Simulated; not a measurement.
Level of theory: DFT PBE, scalar-relativistic, plane waves, PAW. All cells share a 420 eV cutoff and Γ-centred k meshes spaced at most about 0.3 Å⁻¹ (about 0.25 or finer for metals, 2π included). No spin polarisation.

Temperature and zero-point effects are left out.

Two relaxed structures of Si4Cl:

A.

```
CELL_PARAMETERS angstrom
4.16906 0.00000 0.00000
-2.08453 3.61051 0.00000
0.00000 0.00000 7.44075
ATOMIC_POSITIONS crystal
Si 0.33333 0.66667 0.00000
Si 0.66667 0.33333 0.00000
Si 0.00000 0.00000 0.82441
Si 0.00000 0.00000 0.17559
Cl 0.00000 0.00000 0.50000
```

B.

```
CELL_PARAMETERS angstrom
5.77021 0.00000 0.00000
1.60160 5.70914 0.00000
1.20080 1.37460 7.20293
ATOMIC_POSITIONS crystal
Si 0.73739 0.50068 0.31539
Si 0.00486 0.23480 0.81386
Si 0.26261 0.49932 0.68461
Si 0.99514 0.76520 0.18614
Si 0.67931 0.40784 0.63497
Si 0.32069 0.59216 0.36502
Si 0.05347 0.81069 0.85556
Si 0.94653 0.18931 0.14444
Cl 0.68338 0.83063 0.81245
Cl 0.31662 0.16937 0.18755
```

Question: Which is lower in energy, and by how much?

Answer: B is lower, by 0.32 eV/atom. A has space group P6/mmm (No. 191), 22.4 Å³/atom and no gap on its mesh; B has space group P-1 (No. 2), 23.7 Å³/atom and no gap. Counting Si atoms around Cl (those within 1.25 times the shortest such distance or 1.15 times the sum of covalent radii), A has Cl 2 and B has Cl 1. A holds Si–Si nets (shortest 2.41 Å); B holds Si–Si bonds in all directions (shortest 2.30 Å). The lower one is the more open, so pressure narrows the difference. Even the lower one lies +0.07 eV/atom against the reference forms of the elements (uncorrected), a margin that errors in the energy of the gaseous reference can exceed. Origin: A, invented; B, invented, then shaken at random and relaxed again.

Cells relaxed within their symmetry can be saddle points.

The preference for B by 0.32 eV/atom follows from ordinary valence rules. In A, Cl bridges two Si atoms at distances well beyond a normal Si–Cl bond, and Si caps both faces of the flat hexagons, an arrangement poorly suited to directional sp³ bonding. B gives Cl a single Si partner and brings most Si atoms to fourfold coordination.

The missing gap has a different origin in each. A has an odd number of electrons per cell, so without spin polarisation it must come out metallic. B has an even number and could be a closed-shell network, but one inversion-related pair of Si atoms has only three close neighbours each, and their mutual contact is too long for a full bond. These partly unsaturated orbitals probably supply the states at the Fermi level.

B's advantage over A doesn't make it a stable subchloride: SiCl4 is strongly bound relative to the elements, so decomposition into silicon and SiCl4 should be clearly downhill.
